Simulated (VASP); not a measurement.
## PbS: which input changes matter

Aim: change the input of a sound run on PbS piece by piece and see what each change does. All runs use PBE. The start is a computed cell from the Materials Project.

Program: VASP 6.6.1. Level of theory: PBE; plane waves and PAW (Pb_d, S). Results are calculated unless marked as measured.

## Step 1: The structure

The structure is orthorhombic, space group Pnma (No. 62). Conventional cell: a = 8.433 Å, b = 4.231 Å, c = 5.982 Å, α = 90.00°, β = 90.00°, γ = 90.00°. Pb has 6 S at 2.98 to 3.00 Å nearest. Nearest to S lie 6 Pb at 2.98 to 3.00 Å. Farther neighbours and most contacts between anions are not listed.

Coordinates:

```xyz
8
Lattice="8.4332 0.0000 0.0000 0.0000 4.2305 0.0000 0.0000 0.0000 5.9825" Properties=species:S:1:pos:R:3 pbc="T T T"
Pb    1.0437    3.1729    4.4874
Pb    5.2603    3.1729    4.4863
Pb    7.3895    1.0576    1.4951
Pb    3.1729    1.0576    1.4962
S     7.3770    1.0576    4.4925
S     3.1604    1.0576    4.4812
S     1.0562    3.1729    1.4899
S     5.2728    3.1729    1.5013
```

## Step 2: Reference run

A single point gives energy, forces and stress at these settings. PBE, the usual starting point, adds the gradient of the density.

The input, INCAR:

```
SYSTEM = PbS
PREC = Accurate
ENCUT = 400
EDIFF = 1E-06
NELM = 100
ISMEAR = -1
SIGMA = 0.05
LREAL = .FALSE.
ALGO = Normal
GGA = PE
NBANDS = 49
LORBIT = 11
LWAVE = .FALSE.
LCHARG = .FALSE.
KPAR = 8
ISIF = 2
```

The input, POSCAR:

```
PbS
1.0
    8.4331939300      0.0000000000      0.0000000000
    0.0000000000      4.2305071600      0.0000000000
    0.0000000000      0.0000000000      5.9824948000
Pb S
4 4
Direct
    0.1237649400      0.7500000000      0.7500887600
    0.6237649400      0.7500000000      0.7499112400
    0.8762350600      0.2500000000      0.2499112400
    0.3762350600      0.2500000000      0.2500887600
    0.8747563400      0.2500000000      0.7509490300
    0.3747563400      0.2500000000      0.7490509700
    0.1252436600      0.7500000000      0.2490509700
    0.6252436600      0.7500000000      0.2509490300
```

The input, KPOINTS:

```
Automatic mesh
0
Gamma
3 6 5
0 0 0
```

Potentials, in the order of the species: Pb_d and S (PBE family, release 64).

On the command line:

```console
mpirun -np 8 vasp_std
```

The log of the run:

```text
[banner, memory and clock lines left out]
running    8 mpi-ranks, on    1 nodes
 distrk:  each k-point on    1 cores,    8 groups
 distr:  one band on    1 cores,    1 groups

 POSCAR found type information on POSCAR PbS
 POSCAR found :  2 types and       8 ions
|                                                                             |
|           W    W    AA    RRRRR   N    N  II  N    N   GGGG   !!!           |
|           W    W   A  A   R    R  NN   N  II  NN   N  G    G  !!!           |
|           W    W  A    A  R    R  N N  N  II  N N  N  G       !!!           |
|           W WW W  AAAAAA  RRRRR   N  N N  II  N  N N  G  GGG   !            |
|           WW  WW  A    A  R   R   N   NN  II  N   NN  G    G                |
|           W    W  A    A  R    R  N    N  II  N    N   GGGG   !!!           |
|                                                                             |
|     For optimal performance we recommend to set                             |
|       NCORE = 2 up to number-of-cores-per-socket                            |
|     NCORE specifies how many cores store one orbital (NPAR=cpu/NCORE).      |
|     This setting can greatly improve the performance of VASP for DFT.       |
|     The default, NCORE=1 might be grossly inefficient on modern             |
|     multi-core architectures or massively parallel machines. Do your        |
|     Unfortunately you need to use the default for GW and RPA                |
|     calculations (for HF NCORE is supported but not extensively tested      |
|     yet).                                                                   |
|                                                                             |

 LDA part: xc-table for (Slater+PW92), standard interpolation
 POSCAR, INCAR and KPOINTS ok, starting setup
 FFT: planning ... GRIDC
 FFT: planning ... GRID_SOFT
 FFT: planning ... GRID
 WAVECAR not read
 entering main loop
       N       E                     dE             d eps       ncg     rms          rms(c)
DAV:   1     0.860598814951E+03    0.86060E+03   -0.31700E+04  2352   0.146E+03
DAV:   2     0.828772767667E+02   -0.77772E+03   -0.75131E+03  2404   0.431E+02
DAV:   3    -0.300957140471E+02   -0.11297E+03   -0.10794E+03  3124   0.192E+02
DAV:   4    -0.367727622839E+02   -0.66770E+01   -0.65969E+01  2904   0.481E+01
DAV:   5    -0.370701719207E+02   -0.29741E+00   -0.29713E+00  2981   0.920E+00    0.931E+00
DAV:   6    -0.350235174694E+02    0.20467E+01   -0.50363E+00  3179   0.106E+01    0.603E+00
DAV:   7    -0.350624856198E+02   -0.38968E-01   -0.10938E+00  3120   0.323E+00    0.352E+00
DAV:   8    -0.350818415299E+02   -0.19356E-01   -0.14567E-01  3187   0.282E+00    0.979E-01
DAV:   9    -0.350715435929E+02    0.10298E-01   -0.29216E-02  3164   0.122E+00    0.294E-01
DAV:  10    -0.350725814131E+02   -0.10378E-02   -0.56093E-03  3150   0.343E-01    0.222E-01
DAV:  11    -0.350726504990E+02   -0.69086E-04   -0.48541E-04  3067   0.187E-01    0.983E-03
DAV:  12    -0.350726537414E+02   -0.32424E-05   -0.38710E-05  3247   0.349E-02    0.506E-03
DAV:  13    -0.350726538131E+02   -0.71700E-07   -0.35570E-06  2215   0.103E-02
   1 F= -.35072654E+02 E0= -.35072631E+02  d E =-.456922E-04
```

The job ended after 20 s (8 MPI ranks of Intel Xeon 6975P-C (Granite Rapids), shared host; peak memory 2.6 GiB).

Lines that name or quote the potential files are left out of all logs, and their timing lines are given in words.

From OUTCAR (step 2):

```text
ion  position               nearest neighbor table
   1  0.124  0.750  0.750-   5 2.98   5 2.98   7 2.99   6 2.99   6 2.99   7 3.00
   2  0.624  0.750  0.750-   6 2.98   6 2.98   8 2.99   5 2.99   5 2.99   8 3.00
   3  0.876  0.250  0.250-   7 2.98   7 2.98   5 2.99   8 2.99   8 2.99   5 3.00
   4  0.376  0.250  0.250-   8 2.98   8 2.98   6 2.99   7 2.99   7 2.99   6 3.00
   5  0.875  0.250  0.751-   1 2.98   1 2.98   3 2.99   2 2.99   2 2.99   3 3.00
   6  0.375  0.250  0.749-   2 2.98   2 2.98   4 2.99   1 2.99   1 2.99   4 3.00
   7  0.125  0.750  0.249-   3 2.98   3 2.98   1 2.99   4 2.99   4 2.99   1 3.00
   8  0.625  0.750  0.251-   4 2.98   4 2.98   2 2.99   3 2.99   3 2.99   2 3.00

  LATTYP: Found a simple orthorhombic cell.
 ALAT       =     4.2305071600
 B/A-ratio  =     1.4141318224
 C/A-ratio  =     1.9934238641

 Subroutine GETGRP returns: Found  8 space group operations
 (whereof  2 operations were pure point group operations)

The static configuration has the point symmetry S_2 .
 The point group associated with its full space group is D_2h.

 Found     24 irreducible k-points:

   k-points           NKPTS =     24   k-points in BZ     NKDIM =     24   number of bands    NBANDS=     49

   dimension x,y,z NGX =    56 NGY =   28 NGZ =   40
   dimension x,y,z NGXF=   112 NGYF=   56 NGZF=   80

   ENCUT  =  400.0 eV  29.40 Ry    5.42 a.u.  13.75  6.90  9.76*2*pi/ulx,y,z

   NELECT =      80.0000    total number of electrons

 k-points in reciprocal lattice and weights: Automatic mesh
   0.00000000  0.00000000  0.00000000       0.011
   0.33333333  0.00000000  0.00000000       0.022
   0.00000000  0.16666667  0.00000000       0.022
   0.33333333  0.16666667  0.00000000       0.044
   0.00000000  0.33333333  0.00000000       0.022
   0.33333333  0.33333333  0.00000000       0.044
   0.00000000  0.50000000  0.00000000       0.011
   0.33333333  0.50000000  0.00000000       0.022
   0.00000000  0.00000000  0.20000000       0.022
[...]
0.00000000  0.50000000  0.40000000       0.022
   0.33333333  0.50000000  0.40000000       0.044

 average (electrostatic) potential at core
       1 -91.8038       2 -91.8038       3 -91.8038       4 -91.8038       5 -85.6019
       6 -85.6019       7 -85.6019       8 -85.6019

 E-fermi :   5.7220

 k-point     1 :       0.0000    0.0000    0.0000
  band No.  band energies     occupation
    ...
     36       3.4760      2.00000
     37       3.7134      2.00000
     38       3.7275      2.00000
     39       4.7378      2.00000
     40       4.7624      2.00000
     41       6.9645      0.00000
     42       6.9723      0.00000
     43       7.9781      0.00000
     44       7.9802      0.00000
     45       9.4932      0.00000
    ...

 k-point     2 :       0.3333    0.0000    0.0000
  band No.  band energies     occupation
    ...
     36       3.6031      2.00000
     37       3.6571      2.00000
     38       3.8807      2.00000
     39       3.9314      2.00000
     40       4.7956      2.00000
     41       7.3412      0.00000
     42       8.1726      0.00000
     43       8.2614      0.00000
     44       8.9293      0.00000
     45       9.1975      0.00000
    ...

 k-point     3 :       0.0000    0.1667    0.0000
  band No.  band energies     occupation
    ...
     36       3.2912      2.00000
     37       3.6247      2.00000
     38       3.9204      2.00000
     39       4.0940      2.00000
     40       4.1089      2.00000
     41       7.8821      0.00000
     42       7.8951      0.00000
     43       9.2168      0.00000
     44       9.2213      0.00000
     45       9.2237      0.00000
    ...

  Total        1.2959418      1.1214579      0.8123847      0.0000000      0.0000000      0.0000000
  in kB        9.7281266      8.4183450      6.0982532      0.0000000      0.0000000      0.0000000
  external PRESSURE =       8.0815749 kB  Pullay stress =       0.0000000 kB

  energy-cutoff  :      400.00
  volume of cell :      213.44
      direct lattice vectors                 reciprocal lattice vectors
     8.433193930  0.000000000  0.000000000     0.118579035  0.000000000  0.000000000
     0.000000000  4.230507160  0.000000000     0.000000000  0.236378279  0.000000000
     0.000000000  0.000000000  5.982494800     0.000000000  0.000000000  0.167154345

 POSITION                                       TOTAL-FORCE (eV/Angst)
 -----------------------------------------------------------------------------------
      1.04373      3.17288      4.48740         0.012536     -0.000000     -0.002657
      5.26033      3.17288      4.48634         0.012536      0.000000      0.002657
      7.38946      1.05763      1.49509        -0.012536     -0.000000      0.002657
      3.17286      1.05763      1.49615        -0.012536      0.000000     -0.002657
      7.37699      1.05763      4.49255         0.000342      0.000000     -0.007836
      3.16039      1.05763      4.48119         0.000342      0.000000      0.007836
      1.05620      3.17288      1.48995        -0.000342      0.000000      0.007836
      5.27280      3.17288      1.50130        -0.000342      0.000000     -0.007836
 -----------------------------------------------------------------------------------
    total drift:                                0.000000     -0.000000     -0.000000

  FREE ENERGIE OF THE ION-ELECTRON SYSTEM (eV)
  ---------------------------------------------------
  free  energy   TOTEN  =       -35.0726538131 eV

  energy  without entropy=      -35.0726081209  energy(sigma->0) =      -35.07263097

 total charge
# of ion       s       p       d       tot
------------------------------------------
    1        1.488   0.493   9.844  11.826
    2        1.488   0.493   9.844  11.826
    3        1.488   0.493   9.844  11.826
    4        1.488   0.493   9.844  11.826
    5        1.350   2.334   0.000   3.683
    6        1.350   2.334   0.000   3.683
    7        1.350   2.334   0.000   3.683
    8        1.350   2.334   0.000   3.683
--------------------------------------------------
tot         11.353  11.307  39.377  62.036

[... 3 further parts left out ...]
```

The gap is read on the k-mesh alone, so it is an upper bound where the band edges lie off the mesh.

This step gave:

```
SCF cycles                     : 13
electrons                      : 80
bands                          : 49
irreducible k-points           : 24
symmetry operations            : 8
free energy (TOTEN)            : -35.07 eV
Fermi energy                   : 5.722 eV
pressure                       : 0.8082 GPa
metallic                       : no
valence top at k               : 0, 0.5, 0.4
conduction bottom at k         : 0, 0, 0.4
least direct gap at k          : 0, 0, 0.4
gap on the k-mesh              : 0.7959 eV
least direct gap on the k-mesh : 0.8022 eV
```

The pressure is 0.81 GPa and the largest force 0.013 eV/Å, so the cell is not at a minimum at these settings.

## Step 3: Self-consistent run (PBE), changed input

A single point gives energy, forces and stress at these settings. Some settings are moved from the usual, to see what they do.

INCAR: that of step 2 with these lines changed.

```diff
@@ -2,3 +2,3 @@
 PREC = Accurate
-ENCUT = 400
+ENCUT = 450
 EDIFF = 1E-06
```

POSCAR is that of step 2.

KPOINTS is that of step 2.

On the command line:

```console
mpirun -np 8 vasp_std
```

The log of the run:

```text
[banner, memory and clock lines left out]
running    8 mpi-ranks, on    1 nodes
 distrk:  each k-point on    1 cores,    8 groups
 distr:  one band on    1 cores,    1 groups

 POSCAR found type information on POSCAR PbS
 POSCAR found :  2 types and       8 ions
 [... a notice as in an earlier step ...]

 LDA part: xc-table for (Slater+PW92), standard interpolation
 POSCAR, INCAR and KPOINTS ok, starting setup
 FFT: planning ... GRIDC
 FFT: planning ... GRID_SOFT
 FFT: planning ... GRID
 WAVECAR not read
 entering main loop
       N       E                     dE             d eps       ncg     rms          rms(c)
DAV:   1     0.899517470417E+03    0.89952E+03   -0.33746E+04  2352   0.159E+03
DAV:   2     0.896507383828E+02   -0.80987E+03   -0.78220E+03  2416   0.453E+02
DAV:   3    -0.293104456569E+02   -0.11896E+03   -0.11353E+03  3060   0.200E+02
DAV:   4    -0.367479358722E+02   -0.74375E+01   -0.73536E+01  2943   0.503E+01
DAV:   5    -0.370712112795E+02   -0.32328E+00   -0.32296E+00  3031   0.984E+00    0.930E+00
DAV:   6    -0.350250301600E+02    0.20462E+01   -0.50359E+00  3181   0.106E+01    0.604E+00
DAV:   7    -0.350631653820E+02   -0.38135E-01   -0.10846E+00  3066   0.325E+00    0.353E+00
DAV:   8    -0.350821916809E+02   -0.19026E-01   -0.14009E-01  3164   0.280E+00    0.984E-01
DAV:   9    -0.350725342621E+02    0.96574E-02   -0.26924E-02  3158   0.118E+00    0.300E-01
DAV:  10    -0.350735519614E+02   -0.10177E-02   -0.56318E-03  3158   0.344E-01    0.219E-01
DAV:  11    -0.350736176238E+02   -0.65662E-04   -0.49316E-04  3054   0.186E-01    0.975E-03
DAV:  12    -0.350736213347E+02   -0.37109E-05   -0.36158E-05  3164   0.335E-02    0.518E-03
DAV:  13    -0.350736213308E+02    0.39809E-08   -0.37591E-06  2271   0.107E-02
   1 F= -.35073621E+02 E0= -.35073598E+02  d E =-.456683E-04
```

The job ended after 26 s (8 MPI ranks; peak memory 2.9 GiB).

Parts of OUTCAR (step 3):

```text
 Found     24 irreducible k-points:

   dimension x,y,z NGX =    60 NGY =   30 NGZ =   42
   dimension x,y,z NGXF=   120 NGYF=   60 NGZF=   84

   ENCUT  =  450.0 eV  33.07 Ry    5.75 a.u.  14.59  7.32 10.35*2*pi/ulx,y,z

   NELECT =      80.0000    total number of electrons

 E-fermi :   5.7219

 k-point     1 :       0.0000    0.0000    0.0000
  band No.  band energies     occupation
    ...
     36       3.4758      2.00000
     37       3.7132      2.00000
     38       3.7273      2.00000
     39       4.7378      2.00000
     40       4.7623      2.00000
     41       6.9645      0.00000
     42       6.9723      0.00000
     43       7.9781      0.00000
     44       7.9802      0.00000
     45       9.4931      0.00000
    ...

 k-point     2 :       0.3333    0.0000    0.0000
  band No.  band energies     occupation
    ...
     36       3.6029      2.00000
     37       3.6571      2.00000
     38       3.8805      2.00000
     39       3.9313      2.00000
     40       4.7955      2.00000
     41       7.3412      0.00000
     42       8.1726      0.00000
     43       8.2614      0.00000
     44       8.9292      0.00000
     45       9.1975      0.00000
    ...

  Total        1.3417496      1.1666134      0.8539722      0.0000000      0.0000000      0.0000000
  in kB       10.0719885      8.7573093      6.4104343      0.0000000      0.0000000      0.0000000
  external PRESSURE =       8.4132441 kB  Pullay stress =       0.0000000 kB

  energy-cutoff  :      450.00
  volume of cell :      213.44
      direct lattice vectors                 reciprocal lattice vectors
     8.433193930  0.000000000  0.000000000     0.118579035  0.000000000  0.000000000
     0.000000000  4.230507160  0.000000000     0.000000000  0.236378279  0.000000000
     0.000000000  0.000000000  5.982494800     0.000000000  0.000000000  0.167154345

 POSITION                                       TOTAL-FORCE (eV/Angst)
 -----------------------------------------------------------------------------------
      1.04373      3.17288      4.48740         0.012721     -0.000000     -0.002678
      5.26033      3.17288      4.48634         0.012721      0.000000      0.002678
      7.38946      1.05763      1.49509        -0.012721     -0.000000      0.002678
      3.17286      1.05763      1.49615        -0.012721      0.000000     -0.002678
      7.37699      1.05763      4.49255         0.000358      0.000000     -0.007878
      3.16039      1.05763      4.48119         0.000358      0.000000      0.007878
      1.05620      3.17288      1.48995        -0.000358      0.000000      0.007878
      5.27280      3.17288      1.50130        -0.000358      0.000000     -0.007878
 -----------------------------------------------------------------------------------
    total drift:                                0.000000     -0.000000     -0.000000

  FREE ENERGIE OF THE ION-ELECTRON SYSTEM (eV)
  ---------------------------------------------------
  free  energy   TOTEN  =       -35.0736213308 eV

  energy  without entropy=      -35.0735756625  energy(sigma->0) =      -35.07359850

 total charge
# of ion       s       p       d       tot
------------------------------------------
    1        1.488   0.493   9.844  11.826
    2        1.488   0.493   9.844  11.826
    3        1.488   0.493   9.844  11.826
    4        1.488   0.493   9.844  11.826
    5        1.350   2.335   0.000   3.684
    6        1.350   2.335   0.000   3.684
    7        1.350   2.335   0.000   3.684
    8        1.350   2.335   0.000   3.684
--------------------------------------------------
tot         11.352  11.311  39.377  62.039

[... 6 parts as in an earlier step ...]

[... 5 further parts left out ...]
```

This step gave:

* pressure: 0.8413 GPa
* least direct gap on the k-mesh: 0.8023 eV

Against the reference run the energy at zero smearing moves by -0.12 meV an atom and the pressure by +0.03 GPa.

(Continued in part 2 of 3.)

[Lines on the potential files, build, host, timing and source positions are cut from VASP's logs without a mark.]

[Logs are printed without paths, hosts, clocks, repeated set-up lines and the standing remarks that a program may print on its own settings, such as how far it seeks lower states.]

[Hosts, paths, dates, database ids (printed as entryN), source tags and the programs' standing remarks are cut or masked in the printed files.]

[A measured line is paired with the nearest computed mode of its activity, which favours agreement.]

[In band tables of VASP the shares of atoms and orbitals are scaled to a sum of 1 inside the atoms' spheres.]
